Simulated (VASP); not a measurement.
# GaP: band gap with a hybrid functional, by functional

GaP, F-43m (no. 216), 2 atoms in the cell.

| Functional | Gap, path and mesh (eV) | Direct gap, path and mesh (eV) | Gap on the mesh (eV) | Direct gap at Γ (eV) |
|---|---|---|---|---|
| hybrid, GGA = PE LMODELHF = True AEXX = 0.1 BEXX = 0.1 HFSCREEN = 1.2 | 2.16 | 2.46 | 2.16 | 2.46 |
| hybrid, GGA = PE LMODELHF = True AEXX = 0.1 BEXX = 0.25 HFSCREEN = 1.2 | 2.19 | 2.53 | 2.19 | 2.53 |
| hybrid, GGA = PE LMODELHF = True AEXX = 0.1 BEXX = 0.5 HFSCREEN = 1.2 | 2.23 | 2.66 | 2.23 | 2.66 |
| hybrid, GGA = PE LMODELHF = True AEXX = 0.1 BEXX = 0.75 HFSCREEN = 1.2 | 2.28 | 2.78 | 2.28 | 2.78 |
| hybrid, GGA = PE LMODELHF = True AEXX = 0.1 BEXX = 1.0 HFSCREEN = 1.2 | 2.32 | 2.90 | 2.32 | 2.90 |

## Input of the first row

INCAR.step1:
```
SYSTEM = GaP
ALGO = Normal ; EDIFF = 1E-5
ENCUT = 450 ; GGA = PE
GGA_COMPAT = .FALSE. ; ISIF = 2
ISMEAR = 0 ; KPAR = 4
LASPH = .TRUE. ; LCHARG = .FALSE.
LREAL = .FALSE. ; LWAVE = .TRUE.
NBANDS = 16 ; NELM = 150
PREC = Accurate ; SIGMA = 0.02
```

INCAR.step2, as INCAR.step1 but for:
```
- EDIFF = 1E-5
- LWAVE = .TRUE.
+ AEXX = 0.1
+ BEXX = 0.1
+ EDIFF = 1E-6
+ HFRCUT = -1
+ HFSCREEN = 1.2
+ ISTART = 1
+ LHFCALC = .TRUE.
+ LMODELHF = .TRUE.
+ LWAVE = .FALSE.
+ PRECFOCK = Fast
```

KPOINTS:
```
k-points
0
Gamma
  6 6 6
```

KPOINTS_OPT:
```
path GXWKGLUWLK,UX
4
line-mode
reciprocal
 0.0000000000  0.0000000000  0.0000000000  G
 0.5000000000  0.0000000000  0.5000000000  X

 0.5000000000  0.0000000000  0.5000000000  X
 0.5000000000  0.2500000000  0.7500000000  W

 0.5000000000  0.2500000000  0.7500000000  W
 0.3750000000  0.3750000000  0.7500000000  K

 0.3750000000  0.3750000000  0.7500000000  K
 0.0000000000  0.0000000000  0.0000000000  G

 0.0000000000  0.0000000000  0.0000000000  G
 0.5000000000  0.5000000000  0.5000000000  L

 0.5000000000  0.5000000000  0.5000000000  L
 0.6250000000  0.2500000000  0.6250000000  U

 0.6250000000  0.2500000000  0.6250000000  U
 0.5000000000  0.2500000000  0.7500000000  W

 0.5000000000  0.2500000000  0.7500000000  W
 0.5000000000  0.5000000000  0.5000000000  L

 0.5000000000  0.5000000000  0.5000000000  L
 0.3750000000  0.3750000000  0.7500000000  K

 0.6250000000  0.2500000000  0.6250000000  U
 0.5000000000  0.0000000000  0.5000000000  X
```

POSCAR:
```
GaP
1.0
    0.0000000000      2.7252500000      2.7252500000
    2.7252500000      0.0000000000      2.7252500000
    2.7252500000      2.7252500000      0.0000000000
Ga P
1 1
Direct
    0.0000000000      0.0000000000      0.0000000000
    0.7500000000      0.7500000000      0.7500000000
```

Commands (each step's output is kept before the next begins):
```
cat potpaw_PBE.64/Ga_d/POTCAR potpaw_PBE.64/P/POTCAR > POTCAR
cp INCAR.step1 INCAR
mpirun -np 4 vasp_std > vasp.out
cp INCAR.step2 INCAR
mpirun -np 4 vasp_std > vasp.out
```

Changes of the last row against the first:
```
(step 2)
- BEXX = 0.1
+ BEXX = 1.0
```

VASP 6.6.1 took 409 s on 4 cores (AMD EPYC 9R45 (Zen 5)), a shared host.
